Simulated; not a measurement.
# Gaps and decay in MoS2/WS2 stacks

How do the layer thicknesses change the gap of MoS2/WS2? The crystals are MoS2 3R layers and WS2 3R layers, on a common net of side 3.17 Å (+0.0 % and +0.0 % against typed lattice constants near PBE's). Layer spacings come from each crystal relaxed along the normal on that net, and the joins take the mean spacing. The stacks are then relaxed. The first steps treat the bulk crystals alone.

Program: an electronic-structure code. Level of theory: PBE+D3(BJ) DFT, plane waves, PAW files, in the first sound run; inputs show where later runs differ. Results are calculated unless marked as measured.

This is a report of a sequence of runs, with most program output left out.

### Step 1. Set-up

The structure is trigonal, space group R3m (No. 160). The conventional cell has a = 3.170 Å, b = 3.170 Å, c = 18.400 Å, α = 90.00°, β = 90.00°, γ = 120.00°. S has 3 Mo at 2.40 Å nearest. Nearest to Mo lie 6 S at 2.40 Å. Nearest to S lie 3 Mo at 2.40 Å. Farther neighbours and most contacts between anions are not listed.

### Step 2. Relaxing along the normal, crystal MoS2 3R layers

The crystal is held to the common net and relaxed along the normal.

input.yaml reads:

```yaml
crystal:
  lattice:
    - [3.17, 0.0, 0.0]
    - [-1.585, 2.74530053, 0.0]
    - [0.0, 0.0, 18.4]
  atoms:
    - { symbol: S, position: [0.3333333333, 0.6666666667, 0.0] }
    - { symbol: Mo, position: [0.0, 0.0, 0.0847826087] }
    - { symbol: S, position: [0.3333333333, 0.6666666667, 0.1695652174] }
    - { symbol: S, position: [0.0, 0.0, 0.3333333333] }
    - { symbol: Mo, position: [0.6666666667, 0.3333333333, 0.418115942] }
    - { symbol: S, position: [0.0, 0.0, 0.5028985507] }
    - { symbol: S, position: [0.6666666667, 0.3333333333, 0.6666666667] }
    - { symbol: Mo, position: [0.3333333333, 0.6666666667, 0.7514492754] }
    - { symbol: S, position: [0.6666666667, 0.3333333333, 0.8362318841] }
kpoints:
  mp_grid: { grid: [8, 8, 2] }
scf:
  occupations: { method: fixed }
  max_iter: 120
hamiltonian:
  xc: pbe
  dispersion: d3bj
output: {}
relax:
  f_tol: 0.01
  max_steps: 40
  cell: { fix: [a, b, angles] }
```

Command:

```
$ dft run input.yaml --threads 8 --pin off --max-ram 20480MiB --backend cpu --events-out ev --progress --plain --runs-dir out
```

Elapsed: 11 s, on 8 threads of Intel Xeon at 2.70GHz, shared host; peak memory 0.69 GiB; 66 s of CPU time.

Relaxation path:

| step | energy less that of the first step (eV) | largest force component (eV/Å) | pressure (GPa) | volume (Å³) |
| --- | --- | --- | --- | --- |
| 1 | 0.0000 | 0.0286 | -1.44 | 160.13 |
| 2 | -0.0112 | 0.0700 | -0.92 | 154.19 |
| 3 | -0.0155 | 0.0472 | -0.86 | 156.45 |
| 4 | -0.0159 | 0.0031 | -0.99 | 156.13 |
| 5* | -0.0154 | 0.0031 | -0.99 | 156.13 |

Relaxation steps marked * repeat the geometry before them on a plane-wave basis chosen anew for their cell, so energy and pressure can jump there.

Forces are held to the 18 operations that the run works with; a distortion that breaks them can't arise in this run.

| conventional cell, symmetrised | before | after | change |
| --- | --- | --- | --- |
| a (Å) | 3.170 | 3.170 | +0.0 % |
| b (Å) | 3.170 | 3.170 | +0.0 % |
| c (Å) | 18.400 | 17.940 | -2.5 % |
| volume (Å³/atom) | 17.79 | 17.35 | -2.5 % |

The atoms that moved most (Å, as changes of fractional coordinates times the final cell):

| atom | dx | dy | dz | length |
| --- | --- | --- | --- | --- |
| S3 | 0.000 | 0.000 | 0.037 | 0.037 |
| S9 | 0.000 | 0.000 | 0.037 | 0.037 |
| S6 | 0.000 | 0.000 | 0.037 | 0.037 |
| S4 | 0.000 | 0.000 | -0.037 | 0.037 |
| S1 | 0.000 | 0.000 | -0.037 | 0.037 |
| S7 | 0.000 | 0.000 | -0.037 | 0.037 |

Final coordinates:

```cif
data_structure
_symmetry_space_group_name_H-M 'P 1'
_symmetry_Int_Tables_number 1
_cell_length_a 3.1700
_cell_length_b 3.1700
_cell_length_c 17.9402
_cell_angle_alpha 90.000
_cell_angle_beta 90.000
_cell_angle_gamma 120.000
_cell_volume 156.13
loop_
_atom_site_label
_atom_site_type_symbol
_atom_site_fract_x
_atom_site_fract_y
_atom_site_fract_z
_atom_site_occupancy
S1 S 0.33333 0.66667 0.99796 1
Mo2 Mo 0.00000 0.00000 0.08475 1
S3 S 0.33333 0.66667 0.17163 1
S4 S 0.00000 0.00000 0.33130 1
Mo5 Mo 0.66667 0.33333 0.41808 1
S6 S 0.00000 0.00000 0.50497 1
S7 S 0.66667 0.33333 0.66463 1
Mo8 Mo 0.33333 0.66667 0.75142 1
S9 S 0.66667 0.33333 0.83830 1
```

This step gave:

- free energy: -20292.1432 eV
- Fermi energy: 11.55 eV
- pressure: -0.9854 GPa

The relaxation ends with a largest force component of 0.0031 eV/Å.

### Step 3. Band edges, crystal MoS2 3R layers

This step: PBE DFT, plane waves, PAW files.

The band edges of this cell are searched, off the mesh as well.

input.yaml reads:

```yaml
crystal:
  lattice:
    - [3.17, 0.0, 0.0]
    - [-1.585, 2.74530053, 0.0]
    - [0.0, 0.0, 17.9402087986]
  atoms:
    - { symbol: S, position: [0.3333333333, 0.6666666667, -0.0020356748] }
    - { symbol: Mo, position: [0.0, 0.0, 0.0847506497] }
    - { symbol: S, position: [0.3333333333, 0.6666666667, 0.1716328512] }
    - { symbol: S, position: [0.0, 0.0, 0.3312976585] }
    - { symbol: Mo, position: [0.6666666667, 0.3333333333, 0.4180839831] }
    - { symbol: S, position: [0.0, 0.0, 0.5049661845] }
    - { symbol: S, position: [0.6666666667, 0.3333333333, 0.6646309919] }
    - { symbol: Mo, position: [0.3333333333, 0.6666666667, 0.7514173164] }
    - { symbol: S, position: [0.6666666667, 0.3333333333, 0.8382995178] }
kpoints:
  mp_grid: { grid: [12, 12, 2] }
  band_path: { path: [VBM, CBM], npoints: 24 }
scf:
  occupations: { method: fixed }
  max_iter: 120
hamiltonian:
  xc: pbe
output:
  eigenvalues: true
checkpoint:
  write: MoS2.run
  compress: false
  write_wavefunctions: false
```

Elapsed: 19 s, on 8 threads; peak memory 0.74 GiB.

This step gave:

| Property | Result |
| --- | --- |
| free energy | -20288.2128 eV |
| gap on the k-mesh | 0.7754 eV |
| gap on path | 0.7499 eV, by band count; negative where bands overlap |
| edge places on path | 0, 0.7486 1/A along the path |

Electronic bands along the path, in eV, zero at the Fermi level (highest filled level under fixed occupations); v1 is the highest filled band, c1 the lowest empty one:

| point | v4 | v3 | v2 | v1 | c1 | c2 | c3 | c4 |
| --- | --- | --- | --- | --- | --- | --- | --- | --- |
| VBM | -2.18 | -0.49 | -0.49 | 0.00 | 1.88 | 1.88 | 1.88 | 1.88 |
| halfway | -1.49 | -1.00 | -0.85 | -0.80 | 1.40 | 1.52 | 1.59 | 1.72 |
| CBM | -1.82 | -1.68 | -1.68 | -1.61 | 0.75 | 1.29 | 1.29 | 1.65 |

The searched edges give 0.750 eV, under the 0.775 eV of the mesh, which misses an edge.

### Step 4. Relaxing along the normal, crystal WS2 3R layers

This step: PBE+D3(BJ) DFT, plane waves, PAW files.

System of this step: WS2. The structure is trigonal, space group R3m (No. 160). The conventional cell has a = 3.170 Å, b = 3.170 Å, c = 18.500 Å, α = 90.00°, β = 90.00°, γ = 120.00°. Nearest to S lie 3 W at 2.41 Å. Nearest to W lie 6 S at 2.41 Å. Nearest to S lie 3 W at 2.41 Å. Farther neighbours and most contacts between anions are not listed.

input.yaml reads:

```yaml
crystal:
  lattice:
    - [3.17, 0.0, 0.0]
    - [-1.585, 2.74530053, 0.0]
    - [0.0, 0.0, 18.5]
  atoms:
    - { symbol: S, position: [0.3333333333, 0.6666666667, 0.0] }
    - { symbol: W, position: [0.0, 0.0, 0.0848648649] }
    - { symbol: S, position: [0.3333333333, 0.6666666667, 0.1697297297] }
    - { symbol: S, position: [0.0, 0.0, 0.3333333333] }
    - { symbol: W, position: [0.6666666667, 0.3333333333, 0.4181981982] }
    - { symbol: S, position: [0.0, 0.0, 0.5030630631] }
    - { symbol: S, position: [0.6666666667, 0.3333333333, 0.6666666667] }
    - { symbol: W, position: [0.3333333333, 0.6666666667, 0.7515315315] }
    - { symbol: S, position: [0.6666666667, 0.3333333333, 0.8363963964] }
kpoints:
  mp_grid: { grid: [8, 8, 2] }
scf:
  occupations: { method: fixed }
  max_iter: 120
hamiltonian:
  xc: pbe
  dispersion: d3bj
output: {}
relax:
  f_tol: 0.01
  max_steps: 40
  cell: { fix: [a, b, angles] }
```

The job ended after 11 s (8 threads; peak memory 0.69 GiB).

The steps of the relaxation:

| step | energy less that of the first step (eV) | largest force component (eV/Å) | pressure (GPa) | volume (Å³) |
| --- | --- | --- | --- | --- |
| 1 | 0.0000 | 0.0275 | -1.20 | 161.00 |
| 2 | -0.0078 | 0.0734 | -0.71 | 155.29 |
| 3 | -0.0132 | 0.0536 | -0.62 | 157.73 |
| 4 | -0.0137 | 0.0036 | -0.79 | 157.43 |
| 5* | -0.0131 | 0.0036 | -0.79 | 157.43 |

Relaxation steps marked * repeat the geometry before them on a plane-wave basis chosen anew for their cell, so energy and pressure can jump there.

The run keeps the 18 symmetry operations that it works with, so distortions that break them were not tested.

| conventional cell, symmetrised | before | after | change |
| --- | --- | --- | --- |
| a (Å) | 3.170 | 3.170 | +0.0 % |
| b (Å) | 3.170 | 3.170 | +0.0 % |
| c (Å) | 18.500 | 18.090 | -2.2 % |
| volume (Å³/atom) | 17.89 | 17.49 | -2.2 % |

The atoms that moved most (Å, as changes of fractional coordinates times the final cell):

| atom | dx | dy | dz | length |
| --- | --- | --- | --- | --- |
| S3 | 0.000 | 0.000 | 0.033 | 0.033 |
| S6 | 0.000 | 0.000 | 0.033 | 0.033 |
| S9 | 0.000 | 0.000 | 0.033 | 0.033 |
| S7 | 0.000 | 0.000 | -0.033 | 0.033 |
| S4 | 0.000 | 0.000 | -0.033 | 0.033 |
| S1 | 0.000 | 0.000 | -0.033 | 0.033 |

Numbers from this step:

```yaml
free_energy: -36577.9712 eV
fermi_energy: 12.11 eV
pressure: -0.7860 GPa
```

The relaxation ends with a largest force component of 0.0036 eV/Å.

### Step 5. The bulk crystal and its band edges, crystal WS2 3R layers

This step: PBE DFT, plane waves, PAW files.

The band edges of the next crystal.

input.yaml reads:

```yaml
crystal:
  lattice:
    - [3.17, 0.0, 0.0]
    - [-1.585, 2.74530053, 0.0]
    - [0.0, 0.0, 18.0899439406]
  atoms:
    - { symbol: S, position: [0.3333333333, 0.6666666667, -0.0018037462] }
    - { symbol: W, position: [0.0, 0.0, 0.0848378631] }
    - { symbol: S, position: [0.3333333333, 0.6666666667, 0.1715604777] }
    - { symbol: S, position: [0.0, 0.0, 0.3315295871] }
    - { symbol: W, position: [0.6666666667, 0.3333333333, 0.4181711964] }
    - { symbol: S, position: [0.0, 0.0, 0.5048938111] }
    - { symbol: S, position: [0.6666666667, 0.3333333333, 0.6648629204] }
    - { symbol: W, position: [0.3333333333, 0.6666666667, 0.7515045298] }
    - { symbol: S, position: [0.6666666667, 0.3333333333, 0.8382271444] }
kpoints:
  mp_grid: { grid: [12, 12, 2] }
  band_path: { path: [VBM, CBM], npoints: 24 }
scf:
  occupations: { method: fixed }
  max_iter: 120
hamiltonian:
  xc: pbe
output:
  eigenvalues: true
checkpoint:
  write: WS2.run
  compress: false
  write_wavefunctions: false
```

Wall time 20 s (8 threads); peak memory 0.75 GiB; 2.3 min of CPU time.

Numbers from this step:

* free energy: -36574.0659 eV
* gap on the k-mesh: 0.9105 eV
* gap on path: 0.8970 eV, by band count; negative where bands overlap
* edge places on path: 0, 0.7280 1/A along the path

The electronic bands at the labelled points (eV, zero at the Fermi level (highest filled level under fixed occupations); v1 is the highest filled band, c1 the lowest empty one):

| point | v4 | v3 | v2 | v1 | c1 | c2 | c3 | c4 |
| --- | --- | --- | --- | --- | --- | --- | --- | --- |
| VBM | -2.37 | -0.58 | -0.57 | 0.00 | 2.07 | 2.07 | 2.07 | 2.07 |
| halfway | -1.63 | -1.13 | -0.87 | -0.79 | 1.52 | 1.72 | 1.80 | 1.94 |
| CBM | -1.97 | -1.69 | -1.69 | -1.62 | 0.90 | 1.48 | 1.48 | 2.05 |

The searched edges give 0.897 eV, against 0.911 eV on the mesh.

### Step 6. Relaxation, stack MoS2 3 / WS2 3, atomic layers of each crystal 3×3

This step: PBE+D3(BJ) DFT, plane waves, PAW files.

System of this step: MoS2 (3) / WS2 (3). The cell holds 6 atoms: 4 S, 1 Mo and 1 W. Its edges and angles: a = 3.170 Å, b = 3.170 Å, c = 12.149 Å, α = 97.5°, β = 82.5°, γ = 120.0°. Regions: 0: MoS2, 3 atoms (2 S and 1 Mo); 1: WS2, 3 atoms (2 S and 1 W). The structure's axis is c.

The stack is relaxed at a fixed cell, since the spacings at the joins were only estimated. The total length stays as laid.

input.yaml reads:

```yaml
crystal:
  lattice:
    - [3.17, 0.0, 0.0]
    - [-1.585, 2.74530053, 0.0]
    - [1.585, -0.9151001767, 12.0100509131]
  atoms:
    - { symbol: S, position: [0.3333333333, 0.6666666667, 0.0] }
    - { symbol: Mo, position: [-0.0432128277, 0.0432128277, 0.1296384832] }
    - { symbol: S, position: [0.2468599387, 0.7531400613, 0.259420184] }
    - { symbol: S, position: [-0.16638219, 0.16638219, 0.49914657] }
    - { symbol: W, position: [0.4567836382, 0.5432163618, 0.6296490855] }
    - { symbol: S, position: [-0.253424538, 0.253424538, 0.760273614] }
kpoints:
  mp_grid: { grid: [12, 12, 2] }
scf:
  occupations: { method: fixed }
  max_iter: 120
hamiltonian:
  xc: pbe
  dispersion: d3bj
output:
  eigenvalues: false
  forces: true
relax:
  f_tol: 0.02
  max_steps: 40
```

The job ended after 6.9 s (8 threads; peak memory 0.64 GiB; 46 s of CPU time).

No atom moved by 0.005 Å in the relaxation.

This step gave:

| Item | Value |
| --- | --- |
| free energy | -18956.7044 eV |
| Fermi energy | 11.83 eV |

The largest force component on a free atom ends at 0.0054 eV/Å.

### Step 7. Band edges of the superlattice, atomic layers of each crystal 3×3

This step: PBE DFT, plane waves, PAW files.

The band edges of this cell are searched, off the mesh as well. The next step's energy window follows from its gap.

Edit input.yaml of step 6 so:

```diff
@@ -14,2 +14,3 @@
   mp_grid: { grid: [12, 12, 2] }
+  band_path: { path: [VBM, CBM], npoints: 24 }
 scf:
@@ -19,8 +20,7 @@
   xc: pbe
-  dispersion: d3bj
 output:
-  eigenvalues: false
-  forces: true
-relax:
-  f_tol: 0.02
-  max_steps: 40
+  eigenvalues: true
+  write_potential: true
+  write_density: true
+  volumetric_format: npy
+  elf: true
```

Run time: 19 s. Hardware: 8 threads; peak memory 0.67 GiB; 2.3 min of CPU time.

This step gave:

| Quantity | Value |
| --- | --- |
| free energy | -18954.0925 eV |
| gap on the k-mesh | 0.7942 eV |
| gap on path | 0.7942 eV, by band count; negative where bands overlap |
| edge places on path | 0, 1.321 1/A along the path |

The electronic bands at the labelled points (eV, zero at the Fermi level (highest filled level under fixed occupations); v1 is the highest filled band, c1 the lowest empty one):

| point | v4 | v3 | v2 | v1 | c1 | c2 | c3 | c4 |
| --- | --- | --- | --- | --- | --- | --- | --- | --- |
| VBM | -2.33 | -1.34 | -1.24 | 0.00 | 1.85 | 1.85 | 2.07 | 2.07 |
| halfway | -2.20 | -1.75 | -1.72 | -1.60 | 0.82 | 1.38 | 1.80 | 1.83 |
| CBM | -3.07 | -3.06 | -0.91 | -0.71 | 0.79 | 1.14 | 2.08 | 2.33 |

Valence density in the ca plane at fractional y = 0.043, with atoms of Mo within 0.2 Å of it. It is the smooth field of the valence electrons, not physical close to the nuclei.

Values in e/Å³, 5 rows by 16 columns, each cell a mean:
```
0.3 3.2 5.3 1.0 0.1 0.1 0.3 1.0 1.0 0.5 0.3 0.6 0.5 0.1 0.0 0.1
0.4 0.6 1.2 0.5 0.3 0.1 0.2 0.9 1.0 0.5 0.3 0.9 1.0 0.3 0.1 0.2
0.4 0.3 0.3 0.5 0.7 0.2 0.1 0.3 0.5 0.3 0.3 0.6 0.7 0.3 0.1 0.2
0.3 0.7 0.8 0.5 0.6 0.2 0.1 0.1 0.2 0.2 0.2 0.2 0.2 0.1 0.0 0.1
0.3 3.4 4.6 0.8 0.3 0.1 0.1 0.4 0.4 0.3 0.2 0.2 0.1 0.0 0.0 0.1
```
Columns run along c (12.1 Å), rows up along a (3.2 Å). Atoms in or near the plane, at fractional coordinates: Mo at (0.13, 0.96).

ELF in the ca plane at fractional y = 0.043, with atoms of Mo within 0.2 Å of it. It is the smooth field of the valence electrons, not physical close to the nuclei.

Values, 5 rows by 16 columns, each cell a mean:
```
0.24 0.57 0.63 0.36 0.16 0.04 0.64 0.79 0.65 0.52 0.33 0.68 0.71 0.41 0.04 0.15
0.54 0.31 0.38 0.41 0.54 0.19 0.50 0.80 0.66 0.53 0.29 0.77 0.81 0.71 0.12 0.46
0.65 0.39 0.29 0.67 0.80 0.61 0.15 0.54 0.64 0.44 0.35 0.68 0.79 0.65 0.12 0.52
0.40 0.30 0.32 0.57 0.79 0.66 0.08 0.13 0.19 0.25 0.33 0.28 0.34 0.21 0.04 0.23
0.21 0.61 0.63 0.37 0.46 0.24 0.30 0.68 0.59 0.37 0.35 0.26 0.17 0.04 0.01 0.09
```
Columns run along c (12.1 Å), rows up along a (3.2 Å). Atoms in or near the plane, at fractional coordinates: Mo at (0.13, 0.96).

Electrostatic potential energy in the ca plane at fractional y = 0.043, with atoms of Mo within 0.2 Å of it. With pseudopotentials it is smooth inside the atoms' cores, unlike the true potential.

Ten even steps from '0' (-44 eV) to '9' (16 eV), each cell a mean:
```
9840001699999985335899998889999999
9862003799999984333788886557999999
9987667889999996324788885336899999
8899888877899998767899987446899998
8899999866799999999999998878999999
9887678877899999999999999999999999
9852126888999999999999999999999999
9730002799999998778999999999999999
```
Columns run along c (12.1 Å; values clipped at the 3rd and 97th percentile), rows up along a (3.2 Å). Atoms in or near the plane, at fractional coordinates: Mo at (0.13, 0.96).

The searched edges give 0.794 eV, as on the mesh.

### Step 8. Minibands and complex bands along the stacking, atomic layers of each crystal 3×3, gap between the searched band edges 0.794246 eV

This step: PBE DFT, plane waves, PAW files; complex bands by layer matching along the plane's normal.

The whole cell is now the period, so open channels are minibands and Im kz is the decay through the stack.

Edit input.yaml of step 7 so:

```diff
@@ -14,3 +14,2 @@
   mp_grid: { grid: [12, 12, 2] }
-  band_path: { path: [VBM, CBM], npoints: 24 }
 scf:
@@ -22,5 +21,6 @@
   eigenvalues: true
-  write_potential: true
-  write_density: true
-  volumetric_format: npy
-  elf: true
+  transmission:
+    leads: [[0, 0]]
+    kpoints: [[0.0, 0.0], [0.3333, 0.3333]]
+    e_range: [-1.5, 2.29]
+    de: 0.05
```

Elapsed: 9 s, on 8 threads; peak memory 0.63 GiB; 54 s of CPU time.

Numbers from this step:

| Property | Result |
| --- | --- |
| decay constant at the filling level, zone centre | 0.3509 Å⁻¹ |
| decay constant at the filling level, slowest listed point | 0.3509 Å⁻¹ |

Lower lead, k parallel (0, 0); values up to 1.5 1/Å, a degenerate pair printed once or twice; energies at which all values exceed this have no row. The Im kz of the slowest decaying states by energy, zero at the highest filled level on the SCF mesh:

| energy (eV) | decay 1 (Å⁻¹) | decay 2 (Å⁻¹) | decay 3 (Å⁻¹) | decay 4 (Å⁻¹) |
| --- | --- | --- | --- | --- |
| -1.5000 | 0.688 | 0.978 | 1.11 | - |
| -1.2500 | 0.00668 | 0.714 | 0.961 | 1.08 |
| -1.0000 | 0.728 | 0.943 | 1.05 | - |
| -0.7500 | 0.734 | 0.924 | 1.01 | 1.49 |
| -0.5000 | 0.734 | 0.902 | 0.973 | 1.47 |
| -0.2500 | 0.0271 | 0.729 | 0.878 | 0.931 |
| 0.0000 | 0.00316 | 0.720 | 0.851 | 0.882 |
| 0.2500 | 0.267 | 0.706 | 0.706 | 0.820 |
| 0.5000 | 0.408 | 0.688 | 0.742 | 0.786 |
| 0.7500 | 0.593 | 0.665 | 0.745 | 1.36 |
| 1.0000 | 0.604 | 0.638 | 0.694 | 1.34 |
| 1.2500 | 0.584 | 0.615 | 0.615 | 0.619 |
| 1.5000 | 0.551 | 0.616 | 1.29 | - |
| 1.7500 | 0.437 | 0.617 | 1.27 | - |
| 2.0000 | 0.310 | 0.310 | 0.341 | 0.617 |
| 2.2500 | 0.0916 | 0.0916 | 0.430 | 0.614 |

Lower lead, k parallel (0.3333, 0.3333); values up to 1.5 1/Å, a degenerate pair printed once or twice; energies at which all values exceed this have no row. The Im kz of the slowest decaying states by energy, zero at the highest filled level on the SCF mesh:

| energy (eV) | decay 1 (Å⁻¹) | decay 2 (Å⁻¹) | decay 3 (Å⁻¹) | decay 4 (Å⁻¹) |
| --- | --- | --- | --- | --- |
| -1.5000 | 0.450 | 0.450 | 1.34 | 1.35 |
| -1.2500 | 0.401 | 0.401 | 1.35 | 1.36 |
| -1.0000 | 0.332 | 0.332 | 1.35 | 1.35 |
| -0.7500 | 0.281 | 0.281 | 1.34 | 1.34 |
| -0.5000 | 0.344 | 1.33 | 1.33 | - |
| -0.2500 | 0.367 | 1.31 | 1.31 | - |
| 0.0000 | 0.375 | 1.29 | 1.29 | - |
| 0.2500 | 0.375 | 0.375 | 1.26 | 1.26 |
| 0.5000 | 0.369 | 0.369 | 1.23 | 1.23 |
| 0.7500 | 0.339 | 0.339 | 1.17 | 1.17 |
| 1.0000 | 0.366 | 0.366 | 1.13 | 1.13 |
| 1.2500 | 0.342 | 0.342 | 1.14 | 1.14 |
| 1.5000 | 0.314 | 0.314 | 1.17 | 1.17 |
| 1.7500 | 0.276 | 0.276 | 1.18 | 1.18 |
| 2.0000 | 0.206 | 0.206 | 1.18 | 1.18 |
| 2.2500 | 0.167 | 0.167 | 1.18 | 1.18 |

At +0.40 eV, the grid energy nearest the filling level (the middle of the gap on the SCF mesh), the slowest state at the listed wavevectors decays with κ = 0.351 Å⁻¹, its amplitude falling by e over 2.8 Å.

(Part 1 of 3 ends here.)

[Logs are printed without paths, hosts, clocks, repeated set-up lines and the standing remarks that a program may print on its own settings, such as how far it seeks lower states.]

[Hosts, paths, dates, database ids (printed as entryN), source tags and the programs' standing remarks are cut or masked in the printed files.]
